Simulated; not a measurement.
**Relaxing palladium (hcp)**

All numbers below come from DFT, revPBE, plane waves (420 eV) with PAW, scalar-relativistic. The PAW files were generated under PBE, with cores re-solved for the functional.

k-point mesh 13×13×7, Fermi-Dirac smearing 0.1 eV, no spin polarisation. Cell and atoms relax.

Starting structure:

```
CELL_PARAMETERS angstrom
2.75050 0.00000 0.00000
-1.37525 2.38200 0.00000
0.00000 0.00000 4.49157
ATOMIC_POSITIONS crystal
Pd 0.33333 0.66667 0.25000
Pd 0.66667 0.33333 0.75000
```

Problem. The pressure at the start is 12.4 GPa. By how much does the volume change?

Solution. From 14.71 to 15.76 Å³ per atom, 7.1 %. The final cell has a = 2.796 Å, c = 4.655 Å (c/a = 1.665).

Problem. How much energy does the relaxation gain?

Solution. 38.9 meV per atom.

Path of the relaxation (the plane waves are chosen anew near the end, which can shift the energy a little):

```csv
step,E − E(final) (meV/atom),V (Å³/atom),P (GPa),max force (eV/Å)
0,38.93,14.714,12.39,0.000
1,13.70,16.451,-5.71,0.000
2,0.82,15.864,-0.99,0.000
3,0.37,15.746,0.10,0.000
4,0.35,15.754,0.03,0.000
5,0.34,15.757,0.00,0.000
6,0.00,15.757,-0.04,0.000
```

The revPBE relaxation behind this (2 atoms in its input) needed 13 s of wall time on 2 threads (processor not recorded). The program was a development build.
